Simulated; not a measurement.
The calculation used DFT PBE, scalar-relativistic, plane waves, PAW. Settings: cutoff 420 eV, Γ-centred meshes spaced at most about 0.3 Å⁻¹, and about 0.25 Å⁻¹ or finer for metals (2π included), Gaussian smearing. No spin polarisation.

Each guess is relaxed in cell and atoms at zero pressure, on a coarse mesh first where it starts far from rest and then on a converged one. The steps can't lower the symmetry of the start, but it can rise. Energies are static (0 K, no zero-point motion).

Two unrelaxed guesses for AsSe3:

A.

```cif
data_structure
_symmetry_space_group_name_H-M 'P6_3/mmc'
_symmetry_Int_Tables_number 194
_cell_length_a 6.6188
_cell_length_b 6.6188
_cell_length_c 5.3702
_cell_angle_alpha 90.000
_cell_angle_beta 90.000
_cell_angle_gamma 120.000
_cell_volume 203.74
loop_
_atom_site_label
_atom_site_type_symbol
_atom_site_symmetry_multiplicity
_atom_site_Wyckoff_symbol
_atom_site_fract_x
_atom_site_fract_y
_atom_site_fract_z
_atom_site_occupancy
As1 As 2 d 0.33333 0.66667 0.75000 1
Se1 Se 6 h 0.16860 0.33720 0.25000 1
```

B.

```cif
data_structure
_symmetry_space_group_name_H-M 'Pm-3m'
_symmetry_Int_Tables_number 221
_cell_length_a 4.7594
_cell_length_b 4.7594
_cell_length_c 4.7594
_cell_angle_alpha 90.000
_cell_angle_beta 90.000
_cell_angle_gamma 90.000
_cell_volume 107.81
loop_
_atom_site_label
_atom_site_type_symbol
_atom_site_symmetry_multiplicity
_atom_site_Wyckoff_symbol
_atom_site_fract_x
_atom_site_fract_y
_atom_site_fract_z
_atom_site_occupancy
As1 As 1 a 0.00000 0.00000 0.00000 1
Se1 Se 3 c 0.00000 0.50000 0.50000 1
```

Question: Where do they end, and which end is lower?

Answer: A ends lower, by 0.40 eV/atom. A: P6_3/mmc at 25.5 Å³/atom → P6_3/mmc at 22.6 Å³/atom; B: Pm-3m at 27.0 Å³/atom → Pm-3m at 20.2 Å³/atom. Counting Se atoms around As (those within 1.25 times the shortest such distance or 1.15 times the sum of covalent radii; the shortest distance is added where it is long for a bond), the end of A has As 6 and the end of B has As 12 from 3.1 Å. End of A. Conventional cell: a = 7.484 Å, c = 3.730 Å. As is surrounded by 6 Se at 2.73 Å; Se has 2 As at 2.73 Å and 4 Se at 2.98 Å. End of B. Conventional cell: a = 4.327 Å. As has 12 Se at 3.06 Å; Se has 4 As at 3.06 Å and 8 Se at 3.06 Å.

Ends held by symmetry can be saddle points. Neither end is the lowest form computed: that has space group R-3m (No. 166) and lies 283 meV/atom below the better end. Even the lowest of the cells shown lies +0.28 eV/atom against the elements. In Pm-3m an odd number of electrons in the primitive cell allows no gap without spin; a larger cell or a magnetic state could open one. Some types were kept out of the candidates beforehand, so the set may lack a known form.
